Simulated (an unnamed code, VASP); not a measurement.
## One calculation of BeSe, two programs

Contents of INCAR:

```
PREC = Accurate ; ENCUT = 520
EDIFF = 1E-6 ; ISMEAR = -1
SIGMA = 0.02 ; LREAL = False
LASPH = True ; NELM = 100
ALGO = Fast ; ISIF = 2
LWAVE = False ; LCHARG = True
GGA = PE ; LELF = True
LVHAR = True ; NBANDS = 16
```

KPOINTS

```
Automatic mesh
0
Gamma
  12 12 4
```

Contents of POSCAR:

```
BeSe
1.0
    3.6677634827      0.0000000000      0.0000000000
   -1.8338817414      3.1763763511      0.0000000000
    0.0000000000      0.0000000000      7.4757045007
Be Se
2 2
Direct
    0.3333333333      0.6666666667      0.2500000000
    0.6666666667      0.3333333333      0.7500000000
    0.6666666667      0.3333333333      0.2500000000
    0.3333333333      0.6666666667      0.7500000000
```

Input for the unnamed code:

```yaml
crystal:
  lattice:
    - [3.6677634827, 0.0, 0.0]
    - [-1.8338817414, 3.1763763511, 0.0]
    - [0.0, 0.0, 7.4757045007]
  atoms:
    - { symbol: Be, position: [0.3333333333, 0.6666666667, 0.25] }
    - { symbol: Be, position: [0.6666666667, 0.3333333333, 0.75] }
    - { symbol: Se, position: [0.6666666667, 0.3333333333, 0.25] }
    - { symbol: Se, position: [0.3333333333, 0.6666666667, 0.75] }
kpoints:
  mp_grid: { grid: [12, 12, 4] }
  band_path:
    path:
      - [0.0, 0.0, 0.0]
      - [0.5, 0.0, 0.0]
      - [0.3333333333, 0.3333333333, 0.0]
      - [0.0, 0.0, 0.5]
      - [0.5, 0.0, 0.5]
      - [0.3333333333, 0.3333333333, 0.5]
      - [0.0, -0.5, 0.25]
      - [0.229167, 0.234375, 0.0]
      - [0.0, -0.5, 0.3125]
    npoints: 1
hamiltonian:
  xc: pbe
scf:
  occupations: { method: fermi_dirac, width: 0.02 }
  n_extra_bands: 5
output:
  forces: true
  stress: true
  eigenvalues: true
```

Change from the starting cell: uniaxial_z strain +0.9%.

Alike in both runs: task single point; functional PBE; k mesh 12 × 12 × 4; occupations fermi-dirac, width 0.02 eV; no spin polarisation.

|  | VASP | unnamed code |
| --- | --- | --- |
| version | VASP 6.6.1 | unnamed code |
| potentials or method | VASP PAW PBE potentials, release 64 (Be, Se) | plane waves, PAW |
| plane-wave cutoff (eV) | 520 | 420 |
| valence electrons in the cell | 16 | 36 |

The unnamed code gave:

```
gap on the k mesh at the Fermi level (eV)       : 3.42
pressure (GPa)                                  : 0.6
largest component of the traceless stress (GPa) : 0.26
```

Question: Estimate VASP's values.

Answer: gap on the k mesh at the Fermi level (eV): 3.42; pressure (GPa): 0.8; largest component of the traceless stress (GPa): 0.41.

The two sets of potentials don't hold the same shells in valence.

Caveats: this functional lacks dispersion, which binds the layers, so the pressure and a relaxed spacing across them are unreliable. A k mesh can miss the band edges.

Time and hardware:

|  | unnamed code | VASP |
| --- | --- | --- |
| wall time | 1.7 s | not given |
| run on | 4 threads | 1 core |
| processor | Intel Xeon Platinum 8375C (Ice Lake) | Intel Xeon Platinum 8488C (Sapphire Rapids) |
| launch command | `dft run input.yaml --threads 4 --pin off --max-ram 3686MiB --backend cpu --events-out ev --progress --plain --runs-dir out` | `mpirun -np 1 vasp_std > vasp.out` |

Each time is that of a single run on a shared host, so it is rough. A run may also have computed things that aren't shown. The unnamed code was a development build.
